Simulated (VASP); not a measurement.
**VASP run on CsMnF3**

System: CsMnF$_{3}$, 5 atoms in the cell.

VASP input. INCAR
```
ISMEAR = -1
SIGMA = 0.15
ISIF = 2
ISPIN = 2
MAGMOM = 1*5 4*0
LDAU = .TRUE.
LDAUTYPE = 2
LDAUL = 2 -1 -1
LDAUU = 4 0 0
LDAUJ = 0 0 0
LMAXMIX = 4
ISYM = 0
NBANDS = 37
LASPH = .TRUE.
NELM = 200
LREAL = .FALSE.
EDIFF = 1E-6
ALGO = Normal
PREC = Accurate
ENCUT = 520.0
LORBIT = 11
```

KPOINTS
```
mesh
0
Gamma
2 2 2
0 0 0
```

POSCAR
```
CsMnF3
1.0
     4.397735    0.002876   -0.009415
     0.002876    4.484597   -0.063997
    -0.009415   -0.063997    4.340968
Mn Cs F
1 1 3
Direct
  0.945849 0.444678 0.087952
  0.439641 0.964394 0.584796
  0.447621 0.441026 0.062530
  0.957017 0.951469 0.096314
  0.941198 0.467196 0.615259
```

Potentials (PBE.64), in the order of POSCAR: Mn_pv Cs_sv F

Output, in brief

```yaml
Pressure: 4.4 kbar
Free_energy_TOTEN: -27.1023 eV
Energy_σ→0: -27.1023 eV
Smearing_term_TS: 0.0 meV/atom
Net_moment: 5.00 μB
Gap_on_the_mesh: 3.21 eV
Valence_electrons: 43
Irreducible_k-points: 8
```

| atom | Fx (eV/Å) | Fy (eV/Å) | Fz (eV/Å) | moment (μB) |
| --- | --- | --- | --- | --- |
| Mn1 | 0.012 | 0.146 | 0.427 | 4.69 |
| Cs2 | 0.095 | -0.189 | -0.016 | 0.00 |
| F3 | -0.016 | 0.108 | 0.363 | 0.03 |
| F4 | -0.113 | 0.023 | 0.059 | 0.03 |
| F5 | 0.022 | -0.089 | -0.833 | 0.04 |
Site moments are counted near each atom and needn't add up to the net moment.

Stress in kB (compression positive), XX YY ZZ XY YZ ZX:
```
2.32  -8.32  19.08  -0.13  8.94  1.77
```

VASP prints the stress at a fixed plane-wave basis, so it holds the Pulay stress of this cutoff.

The k-mesh is coarse, so these values belong to this mesh and can lie far from the converged ones. A gap read on the mesh is an upper bound of this method's gap, since the mesh can miss a band edge. The cell is a model and need not be the structure known for this compound. Spin–orbit coupling is left out; with heavy elements it can shift the gap and split levels by tenths of an eV. With open shells the self-consistent state may not be the lowest one. Semilocal functionals give gaps that mostly lie well below measured ones.

Time and hardware: the VASP run behind this (5 atoms in its input) needed 42 s on one MPI rank (processor not recorded). The command was `vasp_std`. The host was shared with other jobs.
